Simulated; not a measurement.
**CaGe₂Au₂, relaxation**

input.yaml:

```yaml
crystal:
  lattice:
    - [-2.26488846, 6.56281036, 4.99779862]
    - [4.46475944, -0.03807267, 0.0213056]
    - [2.18874312, 2.18507347, -5.02748577]
  atoms:
    - { symbol: Ca, position: [0.99231, 0.982498, 0.993443] }
    - { symbol: Ca, position: [0.499461, 0.02261, 0.458752] }
    - { symbol: Au, position: [0.375131, 0.261017, 0.829565] }
    - { symbol: Au, position: [0.856927, 0.322378, 0.31666] }
    - { symbol: Au, position: [0.13139, 0.798817, 0.585233] }
    - { symbol: Au, position: [0.625985, 0.729248, 0.155357] }
    - { symbol: Ge, position: [0.21369, 0.37606, 0.431945] }
    - { symbol: Ge, position: [0.691631, 0.32906, 0.937751] }
    - { symbol: Ge, position: [0.284057, 0.573367, 0.045658] }
    - { symbol: Ge, position: [0.781758, 0.587658, 0.544695] }
kpoints:
  mp_grid: { grid: [3, 5, 4], shift: [0.0, 0.0, 0.0] }
magnetization:
  spin_polarized: false
scf:
  occupations: { method: methfessel_paxton, width: 0.1596 }
  lower_state_search: "off"
hamiltonian:
  pseudopotentials: { kind: paw }
  xc: r2scan
basis:
  ecutwfc: 500
  fft_grid_basis: typed
relax:
  max_steps: 80
  cell: { p_target: 0.0 }
  f_tol: 0.03
output:
  forces: true
  stress: true
  eigenvalues: true
  bader: false
  populations: true
  elf: true
  write_potential: true
  volumetric_format: npy
  dos:
    e_range: [-12, 8]
    de: 0.05
    projected: { site_lists: { Au: [Au], Ca: [Ca], Ge: [Ge] } }
  write_density: true
checkpoint:
  read: saved_state
```

Launch command:

```bash
dft run input.yaml --threads 2 --pin off --max-ram 3584MiB --backend cpu --events-out ev --progress --plain --runs-dir out
```

Origin of the cell: a known structure type with other elements, at an estimated volume, so it need not be a known compound.

The saved state is a converged single point of the same cell.

Steps («new basis» is an SCF on plane waves selected anew at the same cell):

```csv
step,ΔF (meV/atom),max force component (eV/Å),P (GPa),volume (Å³),SCF iterations,step was
1,0.0,3.896,10.90,196.46,7,accepted
2,-193.6,0.873,1.01,205.31,10,accepted
3,-226.4,0.102,0.08,204.77,10,accepted
4,-226.7,0.058,0.02,204.49,10,accepted
5,-228.4,0.038,-0.02,204.75,8,accepted
6,-228.8,0.036,0.02,204.67,9,accepted
7,-227.2,0.117,0.40,204.29,10,rejected
8,-229.2,0.009,-0.21,205.24,14,accepted
9,-229.4,0.016,-0.02,204.77,7,accepted
10,-229.4,0.011,-0.02,204.73,8,accepted
11,-229.2,0.095,0.01,204.42,13,rejected
12,-229.5,0.012,-0.01,204.59,13,accepted
13,-229.3,0.041,0.15,204.06,10,rejected
14,-229.5,0.003,0.00,204.54,13,accepted
15,-229.5,0.017,-0.02,204.48,13,accepted
16,-229.6,0.023,0.01,204.43,9,accepted
17,-229.6,0.003,-0.01,204.49,11,accepted
18,-229.9,0.003,0.00,204.49,7,new basis
```

The starting structure.

Space group P1 (No. 1); the run's cell has a = 8.554 Å, b = 4.465 Å, c = 5.903 Å, α = 68.68°, β = 108.17°, γ = 105.58°. Shortest distances: Au–Ge 2.22 Å, Ge–Ge 2.33 Å, Au–Au 2.76 Å, Au–Ca 3.02 Å, Ca–Ge 3.06 Å.

After:

Space group P-1 (No. 2); the run's cell has a = 8.640 Å, b = 4.478 Å, c = 6.048 Å, α = 67.99°, β = 107.88°, γ = 103.77°. Shortest distances: Ge–Ge 2.44 Å, Au–Ge 2.59 Å, Au–Au 2.95 Å, Ca–Ge 3.25 Å, Au–Ca 3.28 Å.

```xyz
10
Lattice="-2.1487 6.6296 5.1077 4.4781 0.0532 0.0113 2.2525 2.2660 -5.1353" Properties=species:S:1:pos:R:3 pbc="T T T"
Ca    4.5391    8.8722    0.0625
Ca    0.0093    4.3699    0.0650
Au    2.1070    4.3674   -2.4546
Au   -0.0939    6.5496    2.6676
Au    4.5899    2.2452   -2.5256
Au    2.3898    4.4265    2.5952
Ge    2.3522    2.1484   -1.1340
Ge    2.4045    6.5957   -1.1479
Ge    2.0922    2.1982    1.2891
Ge    2.1440    6.6465    1.2754
```

```
Free energy lowered by  : 229.9 meV/atom
Volume change           : 4.08 %
Final pressure          : 0.00 GPa
Relaxation steps listed : 18
```

Caveats: no spin-orbit coupling, though heavy elements are present; the k mesh is coarse if the cell is a metal; wide smearing.

Time: 2700 s of wall time on 2 CPU thread(s) of a shared host, from a saved density.
